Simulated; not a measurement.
## Trial structures of Pb₂HfO₄

Pb₂HfO₄ was placed in 7 structures, borrowed from other compounds or built from prototypes, and relaxed with PBEsol and then r2SCAN+rVV10, symmetry kept. Energies are static, from a final single point; gaps are the least over its mesh and special points. Simulated, non-magnetic, generated structures, which need not be known phases.

```json
{"start": "MnGa2S4 type (No. 82)", "ends in": "I-4", "volume (Å³/atom)": "22.46", "energy, r2SCAN+rVV10 (meV/atom)": "32", "gap, r2SCAN+rVV10 (eV)": "2.22", "shaken (PBEsol)": "falls 54 meV"}
{"start": "CaY2Te4 type (No. 10)", "ends in": "P2/m", "volume (Å³/atom)": "16.96", "energy, r2SCAN+rVV10 (meV/atom)": "77", "gap, r2SCAN+rVV10 (eV)": "metal", "shaken (PBEsol)": "falls 314 meV"}
{"start": "MgIn2Se4 type (No. 166)", "ends in": "R-3m", "volume (Å³/atom)": "18.40", "energy, r2SCAN+rVV10 (meV/atom)": "0", "gap, r2SCAN+rVV10 (eV)": "1.73", "shaken (PBEsol)": "falls 17 meV"}
{"start": "SrAl2Te4 type (No. 97)", "ends in": "I4/mmm", "volume (Å³/atom)": "13.91", "energy, r2SCAN+rVV10 (meV/atom)": "807", "gap, r2SCAN+rVV10 (eV)": "metal", "shaken (PBEsol)": "falls 955 meV"}
{"start": "CdGa2S4 type (No. 82)", "ends in": "I-4", "volume (Å³/atom)": "22.47", "energy, r2SCAN+rVV10 (meV/atom)": "32", "gap, r2SCAN+rVV10 (eV)": "2.22", "shaken (PBEsol)": "falls 54 meV"}
{"start": "ScTi2Ga4 type (No. 139)", "ends in": "I4/mmm", "volume (Å³/atom)": "17.23", "energy, r2SCAN+rVV10 (meV/atom)": "371", "gap, r2SCAN+rVV10 (eV)": "0.57", "shaken (PBEsol)": "falls 554 meV"}
{"start": "MnGa2Se4 type (No. 82)", "ends in": "I-4", "volume (Å³/atom)": "22.47", "energy, r2SCAN+rVV10 (meV/atom)": "32", "gap, r2SCAN+rVV10 (eV)": "2.22", "shaken (PBEsol)": "falls 54 meV"}
```
Energies count from the lowest cell; the last column tells what a randomly displaced small cell does when relaxed without symmetry, which tests only the distortions that fit it.

Of the symmetric cells the lowest is the one started from MgIn2Se4 type (No. 166), which ends in R-3m (No. 166), 32 meV an atom below the next (MnGa2S4 type (No. 82)). PBEsol's relaxations put the cell from MnGa2S4 type (No. 82) lowest instead. With PBEsol alone and the shaken cells counted, the lowest of the cells computed is the shaken one from CaY2Te4 type (No. 10) (Cm), about 250 meV an atom below the lowest symmetric cell, that from MnGa2S4 type (No. 82). Other structures, not tried here, could lie lower.

The start from MnGa2Se4 type (No. 82), CdGa2S4 type (No. 82) relaxes into the same structure as MnGa2S4 type (No. 82). The cells shaken are PBEsol's, whose volumes can differ from those tabled by ten per cent. The falls are PBEsol's, in meV an atom on the shaken cell's own mesh; a cell that falls isn't a minimum, and its place in the table may change once it distorts.

The cells in order of energy (the first three):
- MgIn2Se4 type (No. 166): R-3m, 18.40 Å³ an atom. Around Hf lie 6 O at 2.14 Å; around Pb lie 3 O at 2.20 Å; around O lie 3 Pb at 2.20 Å; around O lie 3 Hf at 2.14 Å.
- MnGa2S4 type (No. 82): I-4, 22.46 Å³ an atom. Around Hf lie 4 O at 1.96 Å; around Pb lie 4 O at 2.42 Å; around Pb lie 4 O at 2.40 Å; around O lie 1 Hf at 1.96 Å and 2 Pb at 2.40–2.42 Å.
- CaY2Te4 type (No. 10): P2/m, 16.96 Å³ an atom. Hf is surrounded by 6 O at 2.08–2.15 Å; Pb is surrounded by 2 O at 2.52 Å; Pb is surrounded by 6 O at 2.41 Å; O is surrounded by 2 Hf at 2.15 Å and 1 Pb at 2.41 Å; O is surrounded by 1 Hf at 2.08 Å and 3 Pb at 2.41–2.52 Å.

The lowest symmetric cell:
```xyz
7
Lattice="1.6860 0.9734 13.0838 -1.6860 0.9734 13.0838 0.0000 -1.9468 13.0838" Properties=species:S:1:pos:R:3 pbc="T T T"
Hf    0.0000    0.0000    0.0000
Pb    0.0000    0.0000   30.7121
Pb    0.0000    0.0000    8.5394
O     0.0000    0.0000   33.6757
O     0.0000    0.0000   27.0595
O     0.0000    0.0000    5.5758
O     0.0000    0.0000   12.1919
```

Spin-orbit coupling is left out; in compounds of Pb, Bi, Tl or Hg it can lower a gap by up to about 1 eV, split its edges or invert the bands.

Wall times with 7 atoms in the input: r2SCAN+rVV10 single point (7 runs), 6.4 to 56 s each; r2SCAN+rVV10 relaxation (7 runs), 19 s to 2.3 min each; PBEsol relaxation (14 runs), 23 s to 14 min each. They ran on 4 threads of various Arm Neoverse and Intel Xeon processors. Launch command: `dft run input.yaml --threads 4 --pin off --max-ram 4608MiB --backend cpu --events-out ev --progress --plain --runs-dir out`. Each time covers all that its run computed. The hosts were shared with other jobs. The program was a development build.
